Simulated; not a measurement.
Theory: DFT PBE, scalar-relativistic, plane waves, PAW. Settings: cutoff 420 eV, Γ-centred meshes spaced at most about 0.3 Å⁻¹, and about 0.25 Å⁻¹ or finer for metals (2π included), Gaussian smearing. No spin polarisation.

Temperature and zero-point effects are left out.

Compare these two cells of Li₂Si₂Au₃, each relaxed at this level.

A. Space group Cmmm (No. 65), orthorhombic, a = 8.058 Å, b = 8.846 Å, c = 3.364 Å. Li has 6 Au at 2.80–2.90 Å, 2 Si at 2.90 Å, 2 Si at 3.13 Å and 3 Li at 3.34–3.36 Å; around Si lie 6 Au at 2.63–2.65 Å, 2 Li at 2.90 Å, 2 Li at 3.13 Å and 2 Si at 3.36 Å; around Au on a site of symmetry 2/m lie 4 Si at 2.63 Å, 4 Li at 2.80 Å, 2 Au at 2.99 Å and 2 Au at 3.36 Å; around Au on a site of symmetry mmm lie 4 Si at 2.65 Å, 4 Li at 2.90 Å, 4 Au at 2.99 Å and 2 Au at 3.36 Å.

B. Space group R3m (No. 160), trigonal, a = 4.296 Å, c = 21.262 Å. Li on its first site has 5 Au at 2.57–2.68 Å, 3 Li at 2.68 Å and 6 Si at 3.08–3.10 Å; Li on its second site is surrounded by 3 Si at 2.62 Å, 3 Li at 2.68 Å, 1 Si at 2.85 Å and 6 Au at 2.92–3.02 Å; Si on its first site is surrounded by 5 Au at 2.55–2.58 Å, 3 Li at 2.62 Å and 3 Li at 3.10 Å; Si on its second site has 7 Au at 2.62–2.72 Å, 1 Li at 2.85 Å and 3 Li at 3.08 Å; Au on its first site is surrounded by 1 Si at 2.56 Å, 3 Li at 2.58 Å, 3 Si at 2.72 Å, 3 Li at 3.02 Å and 3 Au at 3.17 Å; 2 more sites not described.

Task: Which form is favoured at zero pressure, and by what margin per atom?

Result: B is lower, by 15 meV/atom. A has space group Cmmm (No. 65), 17.1 Å³/atom and no gap on its mesh; B has space group R3m (No. 160), 16.2 Å³/atom and no gap. Counting Au or Li atoms around Si (for each partner element, those within 1.25 times its shortest distance or 1.15 times the sum of covalent radii, where it is the nearest in units of that sum or under 1.3; a plus sign parts groups by distance over the sum of covalent radii; a slash parts the counts of unlike sites), A has Si 6+4 and B has Si 11/8+3. The denser one is the lower, and pressure would at first widen the difference. Both come from invented guesses. The lowest form computed isn't among them: it has space group C2/m (No. 12), 17.7 Å³/atom and lies 76 meV/atom below the best shown.

For metals, differences of a few meV/atom aren't resolved. These runs have no spin–orbit coupling, which can matter for Au. Cells relaxed within their symmetry can be saddle points. Some structure types and database cells were kept out of the candidates from the start, so a known form may be missing.
